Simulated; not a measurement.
C started on a Pb site in rocksalt PbSe, 64 atoms, charge +2

All numbers come from an electronic-structure code (PAW, plane waves, no spin–orbit coupling) at the single k point (¼, ¼, ¼) without its symmetry partners. The atoms were relaxed with PBEsol in a fixed cell; other functionals are single points on those atoms unless said otherwise. The valence top and gap of the host come from the perfect supercell at Γ, which can miss a band edge that doesn't fold there, PBEsol gap 0.11 eV, HSE06 gap 0.71 eV, r²SCAN gap 0.52 eV. The charge correction uses an assumed dielectric constant of 210.

Cell: a = 12.200 Å, b = 12.200 Å, c = 12.200 Å, α = 90.00°, β = 90.00°, γ = 90.00°.

Nearest atoms after relaxation, from the placed atom (for vacancies from the middle of the vacant sites): Se at 1.86 Å, Se at 1.87 Å, Se at 1.87 Å, Pb at 3.41 Å, Pb at 3.42 Å, Pb at 3.47 Å.

Chemical potentials μ are those of reference phases of the elements at zero temperature by the same functional (the usual solids, diamond for C, grey Sn, and the molecules H2, N2, O2, F2, Cl2, Br2 and S8).

```csv
functional,E(defect) − E(host) − Σ nμ + q·E_VBM (eV),monopole (eV),alignment (eV),formation energy at E_F = VBM (eV),moment (μB),"wall time, shared host"
PBEsol,5.20,0.03,-0.44,4.79,0 (no spin),13 s on NVIDIA GB200 (relaxation)
HSE06,4.95,0.03,-0.43,4.55,0 (no spin),55 s on NVIDIA GB200
r²SCAN,5.27,0.03,-0.44,4.86,0 (no spin),6.9 s on NVIDIA GB200
```

**Question.** How does the monopole term follow by hand for this cubic cell?

**Answer.** q²·α·e²/(4πε₀)/(2εL) with the Madelung constant α = 2.837 and e²/4πε₀ = 14.40 eV·Å: 4 × 2.837 × 14.40 / (2 × 210 × 12.200) = 0.03 eV.

HSE06 one-electron levels near the gap (the ten most localised at most), from the host's valence top, not corrected for the charge's images:

| level (eV) | spin | filling | atoms sharing it | element of the atom with most weight |
| --- | --- | --- | --- | --- |
| 0.79 | both | 0.00 | 7.6 | C |

r²SCAN one-electron levels near the gap (the ten most localised at most), from the host's valence top, not corrected for the charge's images:

| level (eV) | spin | filling | atoms sharing it | element of the atom with most weight |
| --- | --- | --- | --- | --- |
| 0.45 | both | 0.00 | 7.1 | C |

All elements are taken at their own reference at once; growth conditions shift these energies, within the limits that competing phases set.

One k point and a cell of this size can leave errors of several tenths of an eV in such numbers.
